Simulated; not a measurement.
Method: DFT PBE, scalar-relativistic, plane waves, PAW. Cutoff 420 eV, Γ-centred meshes of about 0.25 Å⁻¹ or finer for metals and 0.3 Å⁻¹ for insulators (2π included), Gaussian smearing. No spin polarisation.

Structures of CsSi₄Sb₂, relaxed with PBE:

A.

```cif
data_structure
_symmetry_space_group_name_H-M 'I4/mmm'
_symmetry_Int_Tables_number 139
_cell_length_a 7.2713
_cell_length_b 7.2713
_cell_length_c 7.6607
_cell_angle_alpha 90.000
_cell_angle_beta 90.000
_cell_angle_gamma 90.000
_cell_volume 405.04
loop_
_atom_site_label
_atom_site_type_symbol
_atom_site_symmetry_multiplicity
_atom_site_Wyckoff_symbol
_atom_site_fract_x
_atom_site_fract_y
_atom_site_fract_z
_atom_site_occupancy
Cs1 Cs 2 a 0.00000 0.00000 0.00000 1
Si1 Si 8 j 0.00000 0.22987 0.50000 1
Sb1 Sb 4 d 0.50000 0.00000 0.25000 1
```

B.

```cif
data_structure
_symmetry_space_group_name_H-M 'Fmmm'
_symmetry_Int_Tables_number 69
_cell_length_a 7.6419
_cell_length_b 9.3918
_cell_length_c 11.1008
_cell_angle_alpha 90.000
_cell_angle_beta 90.000
_cell_angle_gamma 90.000
_cell_volume 796.72
loop_
_atom_site_label
_atom_site_type_symbol
_atom_site_symmetry_multiplicity
_atom_site_Wyckoff_symbol
_atom_site_fract_x
_atom_site_fract_y
_atom_site_fract_z
_atom_site_occupancy
Cs1 Cs 4 a 0.00000 0.00000 0.00000 1
Si1 Si 16 m 0.50000 0.12434 0.10772 1
Sb1 Sb 8 f 0.75000 0.25000 0.25000 1
```

C.

```cif
data_structure
_symmetry_space_group_name_H-M 'Cmmm'
_symmetry_Int_Tables_number 65
_cell_length_a 5.2698
_cell_length_b 15.1899
_cell_length_c 4.7401
_cell_angle_alpha 90.000
_cell_angle_beta 90.000
_cell_angle_gamma 90.000
_cell_volume 379.44
loop_
_atom_site_label
_atom_site_type_symbol
_atom_site_symmetry_multiplicity
_atom_site_Wyckoff_symbol
_atom_site_fract_x
_atom_site_fract_y
_atom_site_fract_z
_atom_site_occupancy
Cs1 Cs 2 a 0.00000 0.00000 0.00000 1
Si1 Si 4 j 0.50000 0.30621 0.50000 1
Si2 Si 4 i 0.50000 0.24658 0.00000 1
Sb1 Sb 4 j 0.00000 0.36795 0.50000 1
```

With PBE the energies per atom relative to A are: B −11 meV, C +34 meV.

Question: What do the differences become with r2SCAN (500 eV) at these PBE geometries?

Answer: The order stays B < A < C.

| cell | group | coarse PBE screen (meV/atom, to 10) | PBE, fine mesh (meV/atom) | r2SCAN at the PBE cell (meV/atom) | r2SCAN pressure (GPa) | gap PBE (eV) | gap r2SCAN (eV) |
| --- | --- | --- | --- | --- | --- | --- | --- |
| A | I4/mmm | 0 | 0 | 0 | -1.2 | 0.00 | 0.00 |
| B | Fmmm | 80 | -11 | -17 | -1.2 | 0.00 | 0.00 |
| C | Cmmm | 60 | 34 | 60 | -0.8 | 0.00 | 0.00 |

Energies count from A, gaps are read on the mesh, and pressure is positive in compression.

Even the lowest cell shown lies +0.15 eV/atom against the elements' standard structures at this level. The k mesh leaves some 4 meV/atom of noise in the energy of each metallic cell. These runs have no spin–orbit coupling, which can matter for Sb. With atoms moved at random, A (by 12 meV/atom) and C (by 7 meV/atom) fell into a lower structure and B came back.

Wall time of the runs, where recorded: r2SCAN single point (3 runs, 7 atoms), 22 to 60 s each on one thread; PBE cell relaxation (3 runs, 7 atoms), 49 s to 7.7 min each on one thread; PBE phonon run, 4.5 min on 3 threads. They ran on Arm Neoverse V2. Launch command of the longest: `dft run input.yaml --threads 1 --pin off --max-ram 2560MiB --backend cpu --events-out ev --progress --plain --runs-dir out`. This isn't a like-for-like benchmark. The hosts were shared, so the times are rough. The program was a development build.
